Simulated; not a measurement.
Ga started on a Li site and a F vacancy, 3.47 Å apart on the ideal sites in rocksalt LiF, 63 atoms, charge 0

All numbers come from an electronic-structure code (PAW, plane waves, no spin–orbit coupling) at the single k point (¼, ¼, ¼) without its symmetry partners. The atoms were relaxed with PBEsol in a fixed cell; other functionals are single points on those atoms unless said otherwise. The valence top and gap of the host come from its small cell on a dense mesh, with the band extrema sought between the mesh points, lined up by the mean potential, PBEsol gap 9.05 eV, r²SCAN gap 10.20 eV.

Cell: a = 8.015 Å, b = 8.015 Å, c = 8.015 Å, α = 90.00°, β = 90.00°, γ = 90.00°.

Nearest atoms after relaxation, from the placed atom (for vacancies from the middle of the vacant sites): F at 2.23 Å, F at 2.23 Å, F at 2.23 Å, F at 2.29 Å, F at 2.29 Å, F at 2.29 Å, Li at 2.76 Å, Li at 2.76 Å.

Chemical potentials μ are those of reference phases of the elements at zero temperature by the same functional (the usual solids, diamond for C, grey Sn, and the molecules H2, N2, O2, F2, Cl2, Br2 and S8).

```csv
functional,E(defect) − E(host) − Σ nμ + q·E_VBM (eV),monopole (eV),alignment (eV),formation energy at E_F = VBM (eV),moment (μB),"wall time, shared host"
PBEsol,12.21,0.00,0.00,12.21,1.0,71 s on 8 threads of Platinum 8259CL (relaxation)
r²SCAN,13.24,0.00,0.00,13.24,1.0,52 s on 8 threads of Platinum 8259CL
```

r²SCAN one-electron levels near the gap (the ten most localised at most), from the host's valence top:

| level (eV) | spin | filling | atoms sharing it | element of the atom with most weight |
| --- | --- | --- | --- | --- |
| 4.45 | up | 1.00 | 4.8 | Ga |
| 4.55 | down | 1.00 | 4.2 | Ga |
| 6.20 | up | 1.00 | 10.6 | Li |
| 8.00 | down | 0.00 | 11.7 | Li |
| 9.45 | up | 0.00 | 9.0 | Ga |
| 9.81 | down | 0.00 | 10.2 | Ga |
| 9.90 | up | 0.00 | 7.6 | Ga |
| 9.93 | up | 0.00 | 7.6 | Ga |
| 9.95 | down | 0.00 | 7.5 | Ga |
| 9.97 | down | 0.00 | 7.5 | Ga |

All elements are taken at their own reference at once; growth conditions shift these energies, within the limits that competing phases set.

One k point and a cell of this size can leave errors of several tenths of an eV in such numbers.

Hardware used for the timed runs behind this: 8 threads of Intel Xeon Platinum 8259CL. The machines were shared with other jobs. The program was a development build.
